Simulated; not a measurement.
All numbers below come from DFT PBE, scalar-relativistic, plane waves, PAW. All cells share a 420 eV cutoff and Γ-centred k meshes spaced at most about 0.3 Å⁻¹ (about 0.25 or finer for metals, 2π included). No spin polarisation in the final relaxations.

Temperature and zero-point effects are left out.

Two forms of MoW were relaxed alike.

A.

```
CELL_PARAMETERS angstrom
3.17175 0.00000 0.00000
0.00000 3.17175 0.00000
0.00000 0.00000 3.17175
ATOMIC_POSITIONS crystal
Mo 0.50000 0.50000 0.50000
W 0.00000 0.00000 0.00000
```

B.

```
CELL_PARAMETERS angstrom
1.50081 0.86649 4.20337
-1.50081 0.86649 4.20337
0.00000 -1.73299 4.20337
ATOMIC_POSITIONS crystal
Mo 0.00000 0.00000 0.00000
W 0.50000 0.50000 0.50000
```

Task: Which would you expect to be lower, and how large is the difference?

Result: A is lower, by 0.40 eV/atom. A has the caesium chloride type, space group Pm-3m (No. 221), 16.0 Å³/atom and no gap on its mesh; B has the CuPt (L1_1) type, space group R-3m (No. 166), 16.4 Å³/atom and no gap. Counting all near atoms (those within 1.25 times the shortest distance at each site; a plus sign parts nearer from farther groups), A has Mo 8+6, W 8+6 and B has Mo 6+6, W 6+6. In A, Mo has 8 W at 2.75 Å and 6 Mo at 3.17 Å; around W lie 8 Mo at 2.75 Å and 6 W at 3.17 Å. In B, around Mo lie 6 W at 2.72 Å and 6 Mo at 3.00 Å; W has 6 Mo at 2.72 Å and 6 W at 3.00 Å. Both come from invented guesses.

These runs have no spin–orbit coupling, which can matter for W. Cells relaxed within their symmetry can be saddle points.

Time and hardware: of two of the runs behind this (PBE cell relaxation; inputs of 2 atoms), the shorter took 15 s of wall time and the longer 2.1 min, on one thread of Intel Xeon 6975P-C (Granite Rapids). Launch command: `dft run input.yaml --threads 1 --pin off --max-ram 2560MiB --backend cpu --events-out ev --progress --plain --runs-dir out`. The hosts were shared, so the times are rough. The program was a development build.
